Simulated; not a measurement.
# Monolayer V2NO2 (M2XT2-fcc type, a generated structure): relaxation and tunnelling images, part 2 of 3

The task: relax monolayer V2NO2 (M2XT2-fcc type, a generated structure) and compute the vacuum tail of its states by energy, as an STM tip samples it.

DFT PBE+D3(BJ), scalar-relativistic, plane waves, PAW. The steps go on from the part before.

## (4) Relaxing the atoms

Input file input.yaml:

```yaml
crystal:
  lattice:
    - [2.8954832615, 0.0, 0.0]
    - [-1.4477416308, 2.5075620607, 0.0]
    - [0.0, 0.0, 24.3383078714]
  atoms:
    - { symbol: V, position: [0.3333333333, 0.6666666667, 0.5491132542], spin: -0.8 }
    - { symbol: V, position: [0.6666666667, 0.3333333333, 0.4508867835], spin: 0.8 }
    - { symbol: "N", position: [0.0, 0.0, 0.5000000564] }
    - { symbol: O, position: [0.6666666667, 0.3333333333, 0.5891250923] }
    - { symbol: O, position: [0.3333333333, 0.6666666667, 0.4108749077] }
basis:
  ecutwfc: 420
  fft_grid_basis: typed
kpoints:
  mp_grid: { grid: [12, 12, 1] }
hamiltonian:
  xc: pbe
  dispersion: d3bj
scf:
  occupations: { method: gaussian, width: 0.05 }
output:
  forces: true
  eigenvalues: true
  populations: true
efield:
  axis: 3
  dipole_correction: true
  ramp_width: 0.04
magnetization:
  spin_polarized: true
relax:
  adjacent_minimum: "off"
  f_tol: 0.04
  max_steps: 40
```

Launch:

```sh
> dft run input.yaml --threads 1 --pin off --max-ram 2211MiB --backend cpu --events-out ev --progress --plain --runs-dir out
```

The program printed:

```text
Warning: RAYON_NUM_THREADS=1 ignored (pool sized by the plan → 1); use --threads N
Engine: dft, aarch64-unknown-linux-gnu
Pseudopotentials: kind: paw
Pseudopotential: V, paw, valence charge 13, recommended cutoff 420 eV (normal), V.paw
Pseudopotential: N, paw, valence charge 5, recommended cutoff 420 eV (normal), N.paw
Pseudopotential: O, paw, valence charge 6, recommended cutoff 420 eV (normal), O.paw
Functional definition: PBE
  parameter kappa = 0.804
  parameter beta = 0.06672455060314922
  exchange = pbe_x(kappa = kappa, mu = beta*pi^2/3)
  correlation = pbe_c(beta = beta)
Crystal: 5 atoms, lattice volume = 176.711 Å³
Basis set: ecut = 420 eV, 3441 PW (Γ), exchange–correlation on 40×40×360 points (8 copies of the dense FFT grid, shifted against one another)
Bands: 28, of which v1, the nominal top of the filled ones, is band 22 counted from 1 (21 counted from 0)
Symmetry: 6 space group operations
k-points: 19 of 144 (time reversal used)
Non-local potential: V, projectors of the file, l = 0: 3, l = 1: 2, l = 2: 3, l = 3: 1
Non-local potential: N, projectors of the file, l = 0: 2, l = 1: 2, l = 2: 1
Non-local potential: O, projectors of the file, l = 0: 2, l = 1: 2, l = 2: 1
PAW form: soft (Blöchl's): semilocal exchange-correlation on the pseudo side does not see the compensation charge
PAW one-centre angular grid: V, 590 points (default); XC on 64 Gauss nodes
PAW one-centre angular grid: N, 110 points (default); XC on 64 Gauss nodes
PAW one-centre angular grid: O, 110 points (default); XC on 64 Gauss nodes
Initial density: superposition of atomic densities (neutral atoms: chi_scale 0, normalization atom)
Starting moments: Σ|m| = 1.6 μB on 2 of 5 sites
Initial wavefunctions: pseudopotential atomic-orbital guess
Functional: x = pbe(κ = 0.804, μ = 0.2195149727645171), c = pbe(β = 0.06672455060314922)
SCF iter   1: F=—  HF=-7356.226977 eV  |F-HF|=—  |Δ(HF+E_count)|=         —  Δρ=5.86e-2 (↑5.86e-2 ↓5.86e-2)  dr2=2.56e1  dr2_m=6.96e-2  M=-0.000 μB ∫|m|=1.247 μB  β_m=0.30  ethr=3.10e-3  p=0.000 e·Å  D=1.18e-11 V/Å  ΔV_dip=-0.00 eV  dr2_dipole=2.57e-7  V_vac-E_F(+/−)=7.58/7.58 eV  ⟨swp⟩=9.6  Hψ=5947  notcnv=0
Mixer restart at iter 1: flushing history
efield: sawtooth ramp at fractional position 0.9800 (placed from the atoms, in the widest stretch of the axis that holds none; the zero of the levels goes with the place), width 0.0400; the density the first Hamiltonian is built on has a dipole p = 0.000 e·Å; the dipole correction subtracts the counter field D = 1.18e-11 V/Å, which shifts the + side's vacuum level by -0.00 eV against the − side's; the planar-averaged density in the ramp window peaks in size at 3.1e-6 e/Å³
preconditioner: auto → LDOS  [metal: Δε(μ)=0.016 eV  Ē_g=11.204 eV  σ=0.050 eV  W_gap=0.17  n_scr=16 (ndim 8)  ℏωp=14.5 eV  f_vac=0.696  D(μ)=3.63/eV (n_scr^D=14)]
spin=Collinear: LDOS preconditioning applied to the charge; magnetization (m = ρ↑ − ρ↓) channel mixes plain (no charge-response kernel on spin).
SCF iter   2: F=—  HF=-7351.667686 eV  |F-HF|=—  |Δ(HF+E_count)|=    4.56e0  Δρ=3.80e-2 (↑3.80e-2 ↓3.80e-2)  dr2=1.15e1  dr2_m=2.26e-2  M=-0.000 μB ∫|m|=1.302 μB  β_m=0.30  ethr=3.10e-3  p=0.000 e·Å  D=2.20e-7 V/Å  ΔV_dip=-0.00 eV  dr2_dipole=4.76e-9  V_vac-E_F(+/−)=6.87/6.87 eV  ⟨swp⟩=2.5  Hψ=2100  notcnv=0  defer=58  κ⁻¹=1.0e0(r=1)
preconditioner: auto → none  [insulator: Δε(μ)=0.067 eV  Ē_g=10.280 eV  σ=0.050 eV  W_gap=0.57  n_scr=16 (ndim 8)  ℏωp=14.5 eV  f_vac=0.703  D(μ)=4.70/eV (n_scr^D=16)  ε∞_Penn≈3.0]
density mixer auto → broyden: gapped, with few screened modes (density of states about μ 1.77 of a free-electron gas's, 16 screened modes)
SCF iter   3: F=—  HF=-7348.412648 eV  |F-HF|=—  |Δ(HF+E_count)|=    3.26e0  Δρ=1.21e-2 (↑1.21e-2 ↓1.21e-2)  dr2=5.16e-1  dr2_m=1.33e-2  M=0.001 μB ∫|m|=1.419 μB  β_m=0.30  ethr=3.10e-3  p=-0.000 e·Å  D=-3.02e-4 V/Å  ΔV_dip=0.01 eV  dr2_dipole=1.81e-5  V_vac-E_F(+/−)=5.79/5.79 eV  ⟨swp⟩=4.0  Hψ=2983  notcnv=0  defer=68  κ⁻¹=2.2e-2(r=2)
SCF iter   4: F=—  HF=-7348.403689 eV  |F-HF|=—  |Δ(HF+E_count)|=   8.96e-3  Δρ=7.14e-3 (↑7.06e-3 ↓7.14e-3)  dr2=1.32e-1  dr2_m=7.71e-3  M=-0.003 μB ∫|m|=1.432 μB  β_m=0.30  ethr=1.20e-3  p=0.001 e·Å  D=1.21e-3 V/Å  ΔV_dip=-0.03 eV  dr2_dipole=2.92e-4  V_vac-E_F(+/−)=6.19/6.22 eV  ⟨swp⟩=2.8  Hψ=1871  notcnv=0  defer=64  κ⁻¹=6.2e-3(r=3)
SCF iter   5: F=—  HF=-7348.455348 eV  |F-HF|=—  |Δ(HF+E_count)|=         —  Δρ=6.37e-3 (↑6.37e-3 ↓5.52e-3)  dr2=7.57e-2  dr2_m=3.45e-2  M=0.037 μB ∫|m|=1.643 μB  β_m=0.30  ethr=3.06e-4  p=-0.005 e·Å  D=-5.44e-3 V/Å  ΔV_dip=0.13 eV  dr2_dipole=6.17e-3  V_vac-E_F(+/−)=6.22/6.08 eV  ⟨swp⟩=3.1  Hψ=1880  notcnv=0  defer=64  κ⁻¹=6.2e-3(r=3)
SCF iter   6: F=—  HF=-7348.501761 eV  |F-HF|=—  |Δ(HF+E_count)|=   4.64e-2  Δρ=9.00e-3 (↑5.06e-3 ↓9.00e-3)  dr2=7.47e-1  dr2_m=5.33e-2  M=-0.226 μB ∫|m|=1.736 μB  β_m=0.30  ethr=1.76e-4  p=0.025 e·Å  D=2.57e-2 V/Å  ΔV_dip=-0.63 eV  dr2_dipole=1.47e-1  V_vac-E_F(+/−)=5.83/6.45 eV  ⟨swp⟩=2.9  Hψ=1776  notcnv=0  defer=64  κ⁻¹=6.0e-3(r=4)
SCF iter   7: F=—  HF=-7348.472186 eV  |F-HF|=—  |Δ(HF+E_count)|=   2.96e-2  Δρ=4.56e-3 (↑4.56e-3 ↓4.31e-3)  dr2=8.66e-3  dr2_m=2.70e-2  M=0.009 μB ∫|m|=1.725 μB  β_m=0.30  ethr=1.76e-4  p=-0.001 e·Å  D=-1.37e-3 V/Å  ΔV_dip=0.03 eV  dr2_dipole=3.48e-4  V_vac-E_F(+/−)=6.16/6.13 eV  ⟨swp⟩=2.5  Hψ=1678  notcnv=0  defer=64  κ⁻¹=1.2e-4(r=5)
SCF iter   8: F=—  HF=-7348.485691 eV  |F-HF|=—  |Δ(HF+E_count)|=   1.35e-2  Δρ=2.57e-3 (↑2.57e-3 ↓2.52e-3)  dr2=1.94e-3  dr2_m=9.84e-3  M=-0.000 μB ∫|m|=1.864 μB  β_m=0.30  ethr=2.01e-5  p=0.000 e·Å  D=3.57e-4 V/Å  ΔV_dip=-0.01 eV  dr2_dipole=4.75e-6  V_vac-E_F(+/−)=6.10/6.11 eV  ⟨swp⟩=3.2  Hψ=2707  notcnv=0  defer=65  κ⁻¹=1.6e-5(r=6)
SCF iter   9: F=—  HF=-7348.485854 eV  |F-HF|=—  |Δ(HF+E_count)|=   1.63e-4  Δρ=8.28e-4 (↑6.45e-4 ↓8.28e-4)  dr2=6.82e-4  dr2_m=6.09e-4  M=-0.003 μB ∫|m|=1.944 μB  β_m=0.30  ethr=4.50e-6  p=-0.000 e·Å  D=-2.05e-4 V/Å  ΔV_dip=0.00 eV  dr2_dipole=1.79e-6  V_vac-E_F(+/−)=6.08/6.07 eV  ⟨swp⟩=2.2  Hψ=1895  notcnv=0  defer=65  κ⁻¹=6.3e-6(r=7)
SCF iter  10: F=—  HF=-7348.486276 eV  |F-HF|=—  |Δ(HF+E_count)|=   4.22e-4  Δρ=3.11e-4 (↑3.11e-4 ↓2.17e-4)  dr2=1.88e-4  dr2_m=6.19e-5  M=-0.001 μB ∫|m|=1.964 μB  β_m=0.30  ethr=1.59e-6  p=0.000 e·Å  D=3.35e-4 V/Å  ΔV_dip=-0.01 eV  dr2_dipole=1.71e-5  V_vac-E_F(+/−)=6.09/6.09 eV  ⟨swp⟩=2.5  Hψ=1837  notcnv=0  defer=65  κ⁻¹=5.8e-6(r=8)
SCF iter  11: F=—  HF=-7348.486399 eV  |F-HF|=—  |Δ(HF+E_count)|=   1.23e-4  Δρ=1.52e-4 (↑1.52e-4 ↓1.45e-4)  dr2=2.67e-5  dr2_m=2.00e-5  M=0.001 μB ∫|m|=1.969 μB  β_m=0.30  ethr=4.37e-7  p=-0.000 e·Å  D=-9.15e-5 V/Å  ΔV_dip=0.00 eV  dr2_dipole=1.19e-6  V_vac-E_F(+/−)=6.10/6.09 eV  ⟨swp⟩=2.2  Hψ=1499  notcnv=0  defer=65  κ⁻¹=6.3e-7(r=8)
SCF iter  12: F=—  HF=-7348.486494 eV  |F-HF|=—  |Δ(HF+E_count)|=   9.57e-5  Δρ=8.03e-5 (↑8.03e-5 ↓5.69e-5)  dr2=1.34e-5  dr2_m=5.56e-6  M=-0.001 μB ∫|m|=1.975 μB  β_m=0.30  ethr=6.21e-8  p=0.000 e·Å  D=6.29e-5 V/Å  ΔV_dip=-0.00 eV  dr2_dipole=1.24e-6  V_vac-E_F(+/−)=6.10/6.10 eV  ⟨swp⟩=2.7  Hψ=2126  notcnv=0  defer=65  κ⁻¹=2.1e-6(r=8)
SCF iter  13: F=-7348.486507 eV  HF=-7348.486506 eV  |F-HF|=1.05e-6  |Δ(HF+E_count)|=   1.20e-5  Δρ=2.53e-5 (↑2.23e-5 ↓2.53e-5)  dr2=9.10e-7  dr2_m=6.99e-7  M=0.000 μB ∫|m|=1.974 μB  ethr=3.12e-8  p=0.000 e·Å  D=1.31e-5 V/Å  ΔV_dip=-0.00 eV  dr2_dipole=3.22e-8  V_vac-E_F(+/−)=6.10/6.10 eV  ⟨swp⟩=11.1  Hψ=5653  notcnv=0
SCF 1 converged in 13 iterations: F = -7348.486507 eV  dr2 = 9.10e-7
relax step   1: F+E_penalty+E_count = -7348.48650721 eV  Δ(F+E_penalty+E_count) = +0.000e0 eV  max|allowed force component| = 1.050e-2 eV/Å  Δτ_max = 0.0000 Å  (13 SCF iters, dr2 threshold 4.00e-5 eV, accepted)
Initial density: handed on by an earlier stage of this run
Starting moments: Σ|m| = 1.6 μB on 2 of 5 sites; this step starts from the density that it was given
Initial wavefunctions: those handed on with the density
iter 1 solved again at ethr=1.56e-9 eV; its pass at ethr=3.10e-3 eV (dr2=6.71e-7 eV) is discarded
SCF iter   1: F=—  HF=-7348.486506 eV  |F-HF|=—  |Δ(HF+E_count)|=         —  Δρ=2.46e-5 (↑2.36e-5 ↓2.46e-5)  dr2=6.70e-7  dr2_m=8.00e-7  M=-0.000 μB ∫|m|=1.974 μB  β_m=0.30  ethr=1.56e-9  p=0.000 e·Å  D=1.31e-5 V/Å  ΔV_dip=-0.00 eV  dr2_dipole=2.51e-9  V_vac-E_F(+/−)=6.10/6.10 eV  ⟨swp⟩=1.0  Hψ=3041  notcnv=0
efield: sawtooth ramp at fractional position 0.9800 (handed on by an earlier solve), width 0.0400; the density the first Hamiltonian is built on has a dipole p = 0.000 e·Å; the dipole correction subtracts the counter field D = 1.31e-5 V/Å, which shifts the + side's vacuum level by -0.00 eV against the − side's; the planar-averaged density in the ramp window peaks in size at 3.2e-6 e/Å³
preconditioner: auto → LDOS  [metal: Δε(μ)=0.023 eV  Ē_g=8.934 eV  σ=0.050 eV  W_gap=0.26  n_scr=14 (ndim 8)  ℏωp=14.5 eV  f_vac=0.714  D(μ)=4.10/eV (n_scr^D=14)]
spin=Collinear: LDOS preconditioning applied to the charge; magnetization (m = ρ↑ − ρ↓) channel mixes plain (no charge-response kernel on spin).
SCF iter   2: F=—  HF=-7348.486507 eV  |F-HF|=—  |Δ(HF+E_count)|=   1.10e-6  Δρ=1.94e-5 (↑1.89e-5 ↓1.94e-5)  dr2=3.10e-7  dr2_m=5.34e-7  M=-0.000 μB ∫|m|=1.975 μB  β_m=0.65  ethr=1.56e-9  p=0.000 e·Å  D=7.40e-6 V/Å  ΔV_dip=-0.00 eV  dr2_dipole=1.04e-9  V_vac-E_F(+/−)=6.10/6.10 eV  ⟨swp⟩=2.0  Hψ=1379  notcnv=0
density mixer auto → msr1: a metal under ldos (density of states about μ 2.19 of a free-electron gas's, 16 screened modes)
SCF iter   3: F=—  HF=-7348.486508 eV  |F-HF|=—  |Δ(HF+E_count)|=   9.01e-7  Δρ=4.50e-6 (↑4.06e-6 ↓4.50e-6)  dr2=1.66e-8  dr2_m=2.51e-8  M=0.000 μB ∫|m|=1.975 μB  β_m=0.68  ethr=7.20e-10  p=-0.000 e·Å  D=-1.10e-7 V/Å  ΔV_dip=0.00 eV  dr2_dipole=2.29e-10  V_vac-E_F(+/−)=6.10/6.10 eV  ⟨swp⟩=2.7  Hψ=2070  notcnv=0
SCF iter   4: F=-7348.486508 eV  HF=-7348.486508 eV  |F-HF|=2.82e-8  |Δ(HF+E_count)|=   1.51e-7  Δρ=1.87e-6 (↑1.57e-6 ↓1.87e-6)  dr2=3.79e-8  dr2_m=1.58e-9  M=-0.000 μB ∫|m|=1.975 μB  ethr=3.86e-11  p=-0.000 e·Å  D=-1.08e-7 V/Å  ΔV_dip=0.00 eV  dr2_dipole=3.66e-9  V_vac-E_F(+/−)=6.10/6.10 eV  ⟨swp⟩=3.5  Hψ=4468  notcnv=0
SCF 2 converged in 4 iterations: F = -7348.486508 eV  dr2 = 3.79e-8
relax step   2: F+E_penalty+E_count = -7348.48650810 eV  Δ(F+E_penalty+E_count) = -8.875e-7 eV  max|allowed force component| = 1.046e-2 eV/Å  Δτ_max = 0.0000 Å  (4 SCF iters, accepted)
SCF converged after 4 iterations
Magnetization: -0.0000 μB (21.5000 up, 21.5000 down)
Absolute magnetization: 1.9747 μB (∫|ρ↑−ρ↓|, with the PAW one-centre terms)
Spin contamination: 0.7007 ħ² per cell (⟨S²⟩ above its minimum at these occupations)
Per-site moments (μB) at R_I (Å): [(-0.7199984433126948, 0.7980498826745746), (0.7199616548297796, 0.7980500731893371), (-8.409305632423334e-7, 0.8477278126591977), (-0.010184901461058191, 0.7980498826745746), (0.010184289113394121, 0.7980500731893371)]
Free energy (F): -7348.486508 eV
Harris-Foulkes:  -7348.486508 eV  (|F-HF|=2.82e-8)
Internal energy: -7348.481382 eV  (E = F + TS)
E sigma→0 (E₀):  -7348.483945 eV
Entropy (-TS):   -0.005126 eV (-1.025 meV/atom)
Fermi energy:    -0.778722 eV
Dipole field:    D = -0.000087 V/Å  (p = -0.000085 e·Å, saw-weighted, corrected)
Work function:   Φ+ = 6.1019 eV   Φ− = 6.0998 eV
Levels:          The Fermi level and band energies are counted from a zero that moves with the ramp; work functions are not
--- Per-component energies (eV) ---
  E_band       = -972.482196
  E_kinetic    = 1155.132782
  E_local      = -59712.813103  (includes V_loc(G=0)·N_el)
  E_nonlocal   = 45.386274
  E_hartree    = 29308.526793
  E_xc         = -469.636689
  E_vxc        = -596.969163  (∫ρ·V_xc dr)
  E_paw        = -2665.507883  (= ΣΔE_a)
  E_vpaw       = -480.281840  (= ΣTr[D̂ρ^β])
  E_aug_tail   = 0.005513  (compensation charges beyond the density's cutoff)
  E_efield     = 0.000000  (sawtooth field / dipole correction)
  E_vefield    = 0.000000  (∫n·V_field dr)
  E_ewald      = 24991.605674
  E_disp       = -1.180742  (pairwise vdW)
  E_smearing   = -0.005126  (= −TS)
  E_closure    = 0.000000  (closes the sum)
  Σ components = -7348.486508   (vs F -7348.486508, Δ=0.00e0)
--- Forces (eV/Å), atoms counted from 1 ---
  atom   1  V      0.00000000     0.00000000     0.00014347
  atom   2  V      0.00000000    -0.00000000    -0.00011563
  atom   3  N      0.00000000    -0.00000000     0.00001247
  atom   4  O      0.00000000     0.00000000    -0.01045261
  atom   5  O      0.00000000    -0.00000000     0.01044813
  max |Σ_I F_I| component: 3.58e-5 eV/Å
--- Band table (eV; the first three rows and the last of 38) ---
  k-point 0 ↑: bands = ["-66.7952", "-65.8566", "-40.7032", "-40.4469", "-40.4469", "-39.7017", "-39.5459", "-39.5459", "-20.4760", "-20.1742", "-17.0553", "-8.2993", "-6.9075", "-6.9075", "-5.9630", "-5.7555", "-5.7555", "-3.6048", "-3.1672", "-3.1672", "-1.8767", "-1.8767", "-0.7850", "-0.4011", "-0.4011", "0.7727", "1.4341", "1.4341"]
  k-point 1 ↑: bands = ["-66.7916", "-65.8530", "-40.6970", "-40.4755", "-40.4528", "-39.6965", "-39.5749", "-39.5520", "-20.4028", "-20.1326", "-17.0544", "-8.2214", "-7.0118", "-6.8453", "-6.0091", "-5.7781", "-5.7241", "-3.7958", "-3.5161", "-3.4050", "-1.7184", "-1.5693", "-0.7875", "-0.3407", "-0.2641", "0.7355", "1.3994", "1.4567"]
  k-point 2 ↑: bands = ["-66.7818", "-65.8429", "-40.6802", "-40.5529", "-40.4691", "-39.6860", "-39.6497", "-39.5686", "-20.2117", "-20.0217", "-17.0322", "-8.0371", "-7.1868", "-6.6866", "-6.3991", "-5.6529", "-5.3999", "-4.9324", "-4.0604", "-3.3458", "-1.7168", "-1.1945", "-0.5489", "-0.0991", "-0.0765", "0.6854", "1.4711", "1.4828"]
  k-point 18 ↓: bands = ["-66.7345", "-65.7944", "-40.7493", "-40.7128", "-40.5995", "-39.8537", "-39.8187", "-39.6106", "-19.5662", "-19.5301", "-16.3732", "-7.8418", "-7.7638", "-7.0468", "-6.8402", "-6.3872", "-5.3621", "-5.3442", "-4.8463", "-4.7495", "-1.0752", "-1.0057", "-0.2537", "0.0163", "0.5229", "0.8414", "1.9398", "2.3230"]
--- Relaxed structure (2 steps of the walk, 2 accepted, 0 SCFs on fresh bases) ---
  F+E_penalty+E_count = -7348.48650810 eV   max|allowed force component| = 1.046e-2 eV/Å
  atoms:
    - { symbol: V, position: [0.33333333333333337, 0.6666666666666667, 0.5491132542] }
    - { symbol: V, position: [0.6666666666666667, 0.33333333333333337, 0.4508867835] }
    - { symbol: N, position: [0.0, 0.0, 0.5000000564000001] }
    - { symbol: O, position: [0.6666666666666667, 0.33333333333333337, 0.5891250923000001] }
    - { symbol: O, position: [0.33333333333333337, 0.6666666666666667, 0.4108749077] }
--- Löwdin populations: 5 sites ---
  site symbol       q [e]    m [muB]
     0      V     11.8790    -0.9572
     1      V     11.8789     0.9571
     2      N      5.8478    -0.0000
     3      O      6.6080    -0.0089
     4      O      6.6080     0.0089
  spilling = 0.004146 (of n_electrons = 43.000000)
```

Run time: 48 s. Hardware: 1 thread of Arm Neoverse V2, shared host; peak memory 0.55 GiB.

Step by step:

| step | energy from step 1 (eV/cell) | largest force component (eV/Å) |
| --- | --- | --- |
| 1 | 0.0000 | 0.0105 |
| 2 | 0.0000 | 0.0105 |

Step 1 is the start.

From the log: work function 6.10 eV.

(Part 2 of 3 ends here.)
